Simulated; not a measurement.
# BeTe: rattling a relaxed structure

It was reached by relaxing an invented guess, and it needn't be the stable form of this composition.

Method: DFT PBE, scalar-relativistic, plane waves, PAW. Settings: cutoff 420 eV, Γ-centred mesh 4×4×4 on the computed 16-atom cell, Gaussian smearing of 0.02 eV; no spin polarisation.

The cell below (16 atoms, space group Pbca (No. 61)) is relaxed within its symmetry.

```cif
data_structure
_symmetry_space_group_name_H-M 'P 1'
_symmetry_Int_Tables_number 1
_cell_length_a 6.8350
_cell_length_b 8.0223
_cell_length_c 6.9661
_cell_angle_alpha 90.000
_cell_angle_beta 90.000
_cell_angle_gamma 90.000
_cell_volume 381.97
loop_
_atom_site_label
_atom_site_type_symbol
_atom_site_fract_x
_atom_site_fract_y
_atom_site_fract_z
_atom_site_occupancy
Be1 Be 0.83641 0.86729 0.58693 1
Be2 Be 0.66359 0.13271 0.08693 1
Be3 Be 0.16359 0.13271 0.41307 1
Be4 Be 0.33641 0.86729 0.91307 1
Be5 Be 0.16359 0.36729 0.91307 1
Be6 Be 0.33641 0.63271 0.41307 1
Be7 Be 0.66359 0.36729 0.58693 1
Be8 Be 0.83641 0.63271 0.08693 1
Te1 Te 0.69879 0.86669 0.90946 1
Te2 Te 0.80121 0.13331 0.40946 1
Te3 Te 0.19879 0.86669 0.59055 1
Te4 Te 0.30121 0.13331 0.09055 1
Te5 Te 0.30121 0.36669 0.59055 1
Te6 Te 0.19879 0.63331 0.09055 1
Te7 Te 0.69879 0.63331 0.40946 1
Te8 Te 0.80121 0.36669 0.90946 1
```

For the test it was strained at random (σ = 1.5 % a component), the atoms were moved at random (σ = 0.10 Å), and all was relaxed again on a coarse 2×2×2 mesh (in the run’s order of axes) with 0.10 eV smearing, with no symmetry imposed.

These runs have no spin–orbit coupling, which can matter for Te.

Task: Does it come back?

Result: It returns, within 1 meV/atom of the unmoved cell on that mesh and with the same symmetry when read at 0.1 Å. So it is stable against the distortions that fit this cell and that this random move excites. Modes that don't fit the cell aren't tested.

Wall time of the runs with 16 atoms in the input, where recorded: PBE single point, 3.8 s; PBE cell relaxation (2 runs), 23 to 35 s each. They ran on 4 threads of Arm Neoverse V1. Launch command: `dft run input.yaml --threads 4 --pin off --max-ram 8192MiB --backend cpu --events-out ev --progress --plain --runs-dir out`. The times give a sense of scale, and aren't a controlled comparison. The hosts were shared, and the program was a development build.
